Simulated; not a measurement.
## Polymorphs of ScAl3N4

The calculation used DFT PBE, scalar-relativistic, plane waves, PAW. All cells share a 420 eV cutoff and Γ-centred k meshes spaced at most about 0.3 Å⁻¹ (2π included). No spin polarisation.

Formation energies are uncorrected and refer to the elements' standard structures at the same level (N₂ as a molecule).

Temperature and zero-point effects are left out. Only the structures computed here compete, so a lower one can exist. Kohn–Sham gaps at this level usually fall short of measured ones.

Invented guesses were relaxed alike, and ends that match in structure were merged. ΔE counts from the first row. Coordination counts N atoms around Al and Sc (those within 1.25 times the shortest such distance or 1.15 times the sum of covalent radii, 1.27 where that leaves under three; a plus sign parts nearer from farther groups). The ends were matched against large subsets of the Crystallography Open Database and the Materials Project, so a missing match doesn't prove that a structure is unreported.

```tsv
#	reached from	type and space group	atoms	Å³/atom	coordination	ΔE (meV/atom)	gap on mesh (eV)	in databases
1	a cell proposed by chemical analogy	Pmn2_1 (No. 31)	16	11.5	Sc 4, Al 4	0	3.68	no match
2	a cell proposed by chemical analogy	P6_3mc (No. 186)	16	11.5	Sc 4, Al 4	13	3.69	no match
3	a cell proposed by chemical analogy	P3m1 (No. 156)	8	11.1	Sc 3+3, Al 4	19	3.03	no match
4	Sc and Al ordered on wurtzite sites	P3m1 (No. 156)	8	11.6	Sc 4, Al 4	34	3.05	no match
5	MgZn3O4 type (Cm)	Cm (No. 8)	8	11.6	Sc 4, Al 4	38	3.58	no match
6	Sc and Al ordered on zinc blende sites	P-4m2 (No. 115)	8	11.6	Sc 4, Al 4	53	2.62	no match
7	Sc and Al ordered on zinc blende sites	I-42m (No. 121)	8	11.6	Sc 4, Al 4	54	2.90	no match
8	Sc and Al ordered on zinc blende sites	P-43m (No. 215)	8	11.6	Sc 4, Al 4	72	3.26	-
9	Sc and Al ordered on rock salt sites	P4/mmm (No. 123)	8	9.3	Sc 6, Al 6	131	0.74	no match
10	Sc and Al ordered on rock salt sites	I4/mmm (No. 139)	8	9.3	Sc 6, Al 6	148	1.96	no match
11	Sc and Al ordered on rock salt sites	Pm-3m (No. 221)	8	9.4	Sc 6, Al 6	187	2.11	no match
```

The lowest: Space group Pmn2_1 (No. 31), orthorhombic, a = 6.483 Å, b = 5.610 Å, c = 5.065 Å. Sc has 4 N at 2.08–2.17 Å, 1 N at 2.90 Å and 12 Al at 3.11–3.25 Å; around Al on a site of symmetry m lie 4 N at 1.89–1.94 Å, 4 Sc at 3.12–3.24 Å, 8 Al at 3.14–3.32 Å and 1 N at 3.16 Å; Al on a site of symmetry 1 has 4 N at 1.90–1.95 Å, 4 Sc at 3.11–3.25 Å, 7 Al at 3.12–3.25 Å and 1 N at 3.16 Å; N on a site of symmetry m has 3 Al at 1.91 Å and 1 Sc at 2.09 Å; N on a second site of symmetry m is surrounded by 3 Al at 1.94–1.95 Å and 1 Sc at 2.17 Å; 1 more site not described. Its energy over the elements is −1.400 eV/atom. A negative formation energy is needed for stability but isn't enough: competing phases decide. An observed structure of this formula, if there is one, may be missing.

Space group Pmn2_1 (No. 31). a = 6.483 Å, b = 5.610 Å, c = 5.065 Å, α = 90.00°, β = 90.00°, γ = 90.00°
```json
{"atom": "Sc", "site": "2a", "symmetry": "m..", "x": "0.0000", "y": "0.8366", "z": "0.9908"}
{"atom": "Al", "site": "2a", "symmetry": "m..", "x": "0.0000", "y": "0.1788", "z": "0.5049"}
{"atom": "Al", "site": "4b", "symmetry": "1", "x": "0.2503", "y": "0.3378", "z": "0.0045"}
{"atom": "N", "site": "2a", "symmetry": "m..", "x": "0.0000", "y": "0.1956", "z": "0.8813"}
{"atom": "N", "site": "2a", "symmetry": "m..", "x": "0.0000", "y": "0.8414", "z": "0.4186"}
{"atom": "N", "site": "4b", "symmetry": "1", "x": "0.2341", "y": "0.3440", "z": "0.3802"}
```

The second: Space group P6_3mc (No. 186), hexagonal, a = 6.485 Å, c = 5.070 Å. Sc is surrounded by 4 N at 2.06–2.16 Å, 1 N at 2.91 Å and 12 Al at 3.13–3.24 Å; around Al lie 4 N at 1.90–1.97 Å, 6 Al at 3.12–3.16 Å, 4 Sc at 3.13–3.24 Å and 1 N at 3.17 Å; around N on a site of symmetry m lie 3 Al at 1.90–1.91 Å and 1 Sc at 2.06 Å; N on a site of symmetry 3m has 3 Al at 1.97 Å and 1 Sc at 2.16 Å. Counting N atoms around Al and Sc, the first and the second both have Sc 4, Al 4. Cells relaxed within their symmetry can be saddle points.

```
Sc Al N
1.0
     6.48494    0.00000    0.00000
    -3.24247    5.61612    0.00000
     0.00000    0.00000    5.06974
Sc Al N
2 6 8
Direct
  0.66667 0.33333 0.98623
  0.33333 0.66667 0.48623
  0.83758 0.67516 0.49910
  0.83758 0.16242 0.49910
  0.32484 0.16242 0.49910
  0.67516 0.83758 0.99910
  0.16242 0.83758 0.99910
  0.16242 0.32484 0.99910
  0.84328 0.68656 0.87470
  0.84328 0.15672 0.87470
  0.66667 0.33333 0.41238
  0.31344 0.15672 0.87470
  0.68656 0.84328 0.37470
  0.15672 0.84328 0.37470
  0.33333 0.66667 0.91238
  0.15672 0.31344 0.37470
```

Some candidate types were left out of the draw beforehand, so a known form may be missing.
